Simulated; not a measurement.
Ribbons are cut from the relaxed ZnSe monolayer (P3m1, bond 2.34 Å, gap on the mesh 1.92 eV); N counts dimer lines (armchair) or zigzag chains, and the edge energy is per length, the mean of both edges over the sheet. Caps count from half an H2 molecule.

Computed with DFT PBEsol, scalar-relativistic, plane waves, PAW.

Cutoff 420 eV; k points 1×1×5 on the computed 22-atom cell (Γ-centred); Gaussian smearing, width 0.05 eV; no spin polarisation.

Start (armchair, N = 9 with H caps):

```
CELL_PARAMETERS angstrom
27.80000 0.00000 0.00000
0.00000 9.50000 0.00000
0.00000 0.00000 6.98068
ATOMIC_POSITIONS crystal
Zn 0.78995 0.48951 0.33333
Zn 0.64497 0.48951 0.33333
Zn 0.71746 0.48951 0.83333
Zn 0.50000 0.48951 0.33333
Zn 0.57249 0.48951 0.83333
Zn 0.35503 0.48951 0.33333
Zn 0.42751 0.48951 0.83333
Zn 0.21005 0.48951 0.33333
Zn 0.28254 0.48951 0.83333
Se 0.71746 0.51049 0.16667
Se 0.78995 0.51049 0.66667
Se 0.57249 0.51049 0.16667
Se 0.64497 0.51049 0.66667
Se 0.42751 0.51049 0.16667
Se 0.50000 0.51049 0.66667
Se 0.28254 0.51049 0.16667
Se 0.35503 0.51049 0.66667
Se 0.21005 0.51049 0.66667
H 0.83806 0.50344 0.22272
H 0.16194 0.50344 0.22272
H 0.83558 0.49728 0.77157
H 0.16442 0.49728 0.77157
```

Relax it.

The free energy falls by 96 meV/atom. It ends far from its start (an atom moved by over half a bond, or the period changed much).

| Quantity | Value |
| --- | --- |
| edge energy (eV/Å) | 0.064 |
| period (Å) | 5.208 |
| gap on the mesh (eV) | 2.74 |
| highest filled level or Fermi level under vacuum (eV) | 5.91 |

Relaxed structure:
```
CELL_PARAMETERS angstrom
27.80000 0.00000 0.00000
0.00000 9.50000 0.00000
0.00000 0.00000 5.20845
ATOMIC_POSITIONS crystal
Zn 0.78504 0.46403 0.30445
Zn 0.64026 0.46175 0.34477
Zn 0.70827 0.52890 0.84268
Zn 0.50000 0.46303 0.34348
Zn 0.56983 0.53678 0.84417
Zn 0.35974 0.46175 0.34477
Zn 0.43017 0.53678 0.84417
Zn 0.21496 0.46403 0.30445
Zn 0.29173 0.52890 0.84268
Se 0.71057 0.35785 0.16891
Se 0.78105 0.62491 0.67093
Se 0.57005 0.35887 0.16085
Se 0.63999 0.64059 0.66116
Se 0.42995 0.35887 0.16085
Se 0.50000 0.64124 0.66035
Se 0.28943 0.35785 0.16891
Se 0.36001 0.64059 0.66116
Se 0.21895 0.62491 0.67093
H 0.83271 0.43906 0.15664
H 0.16729 0.43906 0.15664
H 0.81284 0.53584 0.83781
H 0.18716 0.53584 0.83781
```

The gap is read on a mesh, which can miss the band edges, so it can be too wide.

Time: 12 min on 4 threads of Intel(R) Xeon(R) 6975P-C (Granite Rapids) (shared host), peak memory 3.7 GiB.